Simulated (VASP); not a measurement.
A run of VASP 6.6.1 is set up as follows.

File INCAR:

```
  PREC = Accurate
  ENCUT = 520
  EDIFF = 1E-7
  ISMEAR = 0
  SIGMA = 0.03
  LREAL = False
  LASPH = True
  NELM = 120
  ALGO = Normal
  ISIF = 3
  LWAVE = False
  LCHARG = False
  GGA = PE
  IBRION = 2
  NSW = 60
  EDIFFG = -0.005
  POTIM = 0.3
  KPAR = 2
```

KPOINTS

```
Automatic mesh
0
Gamma
  7 7 2
```

POSCAR

```
BeTe                                    
1.0
    4.0011095973      0.0000000000      0.0000000000
   -2.0005548036      3.4650625570      0.0000000000
   -0.0000000000     -0.0000000000     13.1329435080
  Be              Te            
     4     4
Direct
     0.6666666699999979    0.3333333300000021    0.7498141987919075
     0.0000000000000000    0.0000000000000000    0.0004886223837444
     0.0000000000000000    0.0000000000000000    0.5004886223837444
     0.3333333300000021    0.6666666699999979    0.2498141987919075
     0.0000000000000000    0.0000000000000000    0.6870745781274424
     0.6666666699999979    0.3333333300000021    0.9377276006969035
     0.3333333300000021    0.6666666699999979    0.4377276006969035
     0.0000000000000000    0.0000000000000000    0.1870745781274424
```

Potentials or basis: VASP PAW PBE potentials, release 64 (Be, Te).

Launch:

```bash
$ cat potpaw_PBE.64/Be/POTCAR potpaw_PBE.64/Te/POTCAR > POTCAR
$ mpirun -np 2 vasp_std > vasp.out
```

(1) Estimate the relaxed volume.

(2) Estimate the band gap on the k mesh.

(3) Estimate the space group after relaxing (to 0.05 Å).

Answers

(1) 22.76 Å³/atom.

(2) 2.22 eV, indirect (least direct gap 2.86 eV).

(3) P6_3mc (No. 186).

Caveat: spin-orbit coupling is left out, which moves the levels of the heavy elements; an odd mesh through Γ misses points on the zone boundary, where band edges often lie.

Cost: the PBE cell relaxation behind this (8 atoms in its input) took 52 s (wall time) on 2 MPI ranks of Intel Xeon 6975P-C (Granite Rapids). The host was shared with other jobs, which can slow a run.
